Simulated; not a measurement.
Method: DFT PBE, scalar-relativistic, plane waves, PAW. All cells share a 420 eV cutoff and Γ-centred k meshes spaced about 0.3 Å⁻¹ or finer (0.25 for metals, 2π included). No spin polarisation. Cell and atoms relax within the symmetry of the start, first on a coarse mesh.

One candidate of a structure search for In2Ga3As3 was a cell proposed by chemical analogy (P-4m2), with a guessed size:

```cif
data_structure
_symmetry_space_group_name_H-M 'P-4m2'
_symmetry_Int_Tables_number 115
_cell_length_a 4.0800
_cell_length_b 4.0800
_cell_length_c 10.6000
_cell_angle_alpha 90.000
_cell_angle_beta 90.000
_cell_angle_gamma 90.000
_cell_volume 176.45
loop_
_atom_site_label
_atom_site_type_symbol
_atom_site_symmetry_multiplicity
_atom_site_Wyckoff_symbol
_atom_site_fract_x
_atom_site_fract_y
_atom_site_fract_z
_atom_site_occupancy
In1 In 2 g 0.50000 0.00000 0.87500 1
Ga1 Ga 2 g 0.00000 0.50000 0.62500 1
Ga2 Ga 1 d 0.00000 0.00000 0.50000 1
As1 As 2 f 0.50000 0.50000 0.75000 1
As2 As 1 a 0.00000 0.00000 0.00000 1
```

Problem. Where does the relaxation end?

Solution. It goes from P-4m2 at 22.1 Å³/atom to P-4m2 at 27.2 Å³/atom. Conventional cell: a = 4.168 Å, c = 12.545 Å. Around In lie 4 As at 2.64–2.66 Å; around Ga on a site of symmetry 2mm lie 2 As at 2.51 Å and 2 Ga at 2.62 Å; Ga on a site of symmetry -4m2 has 4 Ga at 2.62 Å; around As on a site of symmetry 2mm lie 2 Ga at 2.51 Å and 2 In at 2.66 Å; 1 more site not described.

```
In Ga As
1.0
     4.16760    0.00000    0.00000
     0.00000    4.16760    0.00000
     0.00000    0.00000   12.54523
In Ga As
2 3 3
Direct
  0.50000 0.00000 0.87057
  0.00000 0.50000 0.12943
  0.00000 0.50000 0.62679
  0.50000 0.00000 0.37321
  0.00000 0.00000 0.50000
  0.50000 0.50000 0.73878
  0.50000 0.50000 0.26122
  0.00000 0.00000 0.00000
```

Problem. Compare it with the best structure found for In2Ga3As3 at this level.

Solution. It lies 89 meV/atom above the lowest cell, which is no proven ground state. Space group R3m (No. 160), trigonal, a = 4.054 Å, c = 44.093 Å. Around In on its first site lie 1 Ga at 2.69 Å and 3 In at 2.97 Å; In on its second site is surrounded by 1 As at 2.67 Å and 3 In at 2.97 Å; Ga on its first site is surrounded by 4 As at 2.49 Å; around As on its first site lie 4 Ga at 2.49 Å; 4 more sites not described. Counting As atoms around Ga and In (those within 1.25 times the shortest such distance or 1.15 times the sum of covalent radii; a plus sign parts nearer from farther groups; the shortest distance is added where it exceeds 1.18 times the sum of covalent radii; a slash parts the counts of unlike sites), the guess's end has In 4, Ga 2/8 from 4.2 Å and the lowest cell has In 1/3+3 from 4.2 Å, Ga 3/4. The lowest cell has 26.1 Å³/atom and no gap on its mesh; the guess's end has none either. The guess's end came back after random moves of its atoms, so it may be a metastable form.

Some candidate types were left out of the draw beforehand, so a known form may be missing.

Timing: 3 of the runs behind this (PBE cell relaxation; inputs of 8 atoms) took 37 s to 9.8 min of wall time each, on one thread of Intel Xeon 6975P-C (Granite Rapids). Launch command: `dft run input.yaml --threads 1 --pin off --max-ram 2560MiB --backend cpu --events-out ev --progress --plain --runs-dir out`. The hosts were shared, so the times are rough. The program was a development build.
